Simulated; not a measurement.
**Calculated coordination and 97Mo quadrupole coupling for Si₃Mo₅ under strain**

Cell: an entry of the Crystallography Open Database (COD), relaxed with PBE at fixed cell and then changed (z stretched by 3 %, ions relaxed).

```cif
data_structure
_symmetry_space_group_name_H-M 'P 1'
_symmetry_Int_Tables_number 1
_cell_length_a 7.2554
_cell_length_b 7.2554
_cell_length_c 7.2554
_cell_angle_alpha 96.948
_cell_angle_beta 96.948
_cell_angle_gamma 139.293
_cell_volume 233.54
loop_
_atom_site_label
_atom_site_type_symbol
_atom_site_fract_x
_atom_site_fract_y
_atom_site_fract_z
_atom_site_occupancy
Si1 Si 0.75000 0.75000 0.00000 1
Si2 Si 0.25000 0.25000 0.00000 1
Si3 Si 0.16696 0.66696 0.83392 1
Si4 Si 0.66696 0.83304 0.50000 1
Si5 Si 0.83304 0.33304 0.16608 1
Si6 Si 0.33304 0.16696 0.50000 1
Mo7 Mo 0.25000 0.75000 0.50000 1
Mo8 Mo 0.75000 0.25000 0.50000 1
Mo9 Mo 0.72382 0.57601 0.29984 1
Mo10 Mo 0.57601 0.27618 0.85219 1
Mo11 Mo 0.27618 0.42399 0.70016 1
Mo12 Mo 0.42399 0.72382 0.14781 1
Mo13 Mo 0.77618 0.07601 0.85219 1
Mo14 Mo 0.92399 0.77618 0.70016 1
Mo15 Mo 0.22382 0.92399 0.14781 1
Mo16 Mo 0.07601 0.22382 0.29984 1
```

Sites (sets of like atoms) are named by element and the number of their first atom in this list.

All values are calculated (DFT, PBE, plane waves and PAW, scalar-relativistic, 420 eV cutoff, Γ-centred 8×8×8 k-points, Fermi–Dirac smearing 0.05 eV), not measured.

Q(97Mo) = 255.0 mb.

(1) Order the Mo environments from the weakest to the strongest quadrupole coupling.
A. Mo9: 6 Si at 2.53–2.87 Å, 9 Mo at 2.72–3.23 Å
B. Mo7: 10 Mo at 2.52–3.03 Å, 4 Si at 2.60 Å

Results:

(1) B (2.71 MHz, η = 0.00), A (39.3 MHz, η = 0.52).

An axis of threefold or higher order runs through Mo7, so V_zz lies along it and η is zero.

With no gap above 0.1 eV, as in a metal, the gradients can converge slowly in k. Without spin–orbit coupling (the program notes it for Mo) the gradients can shift by some per cent, and by up to a factor of two, as the program warns.

The run behind this (16 atoms in its input) took 48 s of wall time on 4 threads of Intel Xeon Platinum 8375C (Ice Lake), with a peak memory of 1.7 GiB. Launch command: `dft run input.yaml --threads 4 --pin off --max-ram 8192MiB --backend cpu --events-out ev --progress --plain --runs-dir out`. The host was shared, so the time is rough. The program was a development build.
